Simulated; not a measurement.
CdO (wurtzite), relaxed with r2SCAN in a plane-wave code. Space group P6_3mc (No. 186), hexagonal; conventional cell a = 3.650 Å, c = 5.635 Å, 16.25 Å³ an atom. Cd is surrounded by 4 O at 2.19–2.22 Å; O is surrounded by 4 Cd at 2.19–2.22 Å.

The axes x, y and z are those of this cell:
```
CELL_PARAMETERS angstrom
3.65007 0.00000 0.00000
-1.82503 3.16105 0.00000
0.00000 0.00000 5.63499
ATOMIC_POSITIONS crystal
Cd 0.33333 0.66667 0.99052
Cd 0.66667 0.33333 0.49052
O 0.33333 0.66667 0.38448
O 0.66667 0.33333 0.88448
```

Unstrained: With HSE06 the gap is 1.115 eV and direct, at Γ. Meshes: HSE06 6×6×4. Strains are changes of length per length. After each strain the atoms were relaxed again with r2SCAN within the symmetry that the strain leaves, so tilts or polar shifts that break it weren't tested; points keep the names that they have in the unstrained zone. Note: simulated data, non-magnetic, for a generated structure that need not be the stable one.

**Question.** Apply biaxial +5.25 % in x and y, z held. How far does the gap move, against the unstrained cell?

**Answer.** HSE06: the gap goes from 1.115 to 1.072 eV (-0.043 eV); with HSE06 the top three valence levels at Γ, grouped 2+1 from the top over 174 meV, become 2+1 over 111 meV.

**Question.** Apply uniaxial +5.81 % along x, other directions held. How far does the gap move, against the unstrained cell?

**Answer.** HSE06: the gap goes from 1.115 to 1.051 eV (-0.064 eV).

Spin-orbit coupling is left out.

The meshes of the hybrids are coarse, so their gaps aren't converged to the digits shown.

The splittings at Γ are without spin-orbit coupling, which regroups them where it is of like size or larger.

Cost: 3 timed runs behind this (HSE06 single point; inputs of 4 atoms) took 47 s to 1.7 min of wall time each, on 4 threads of Arm Neoverse N1 (where recorded). Launch command of the longest: `dft run input.yaml --threads 4 --pin off --max-ram 4608MiB --backend cpu --events-out ev --progress --plain --runs-dir out`. Some hosts were shared, and the program was a development build.
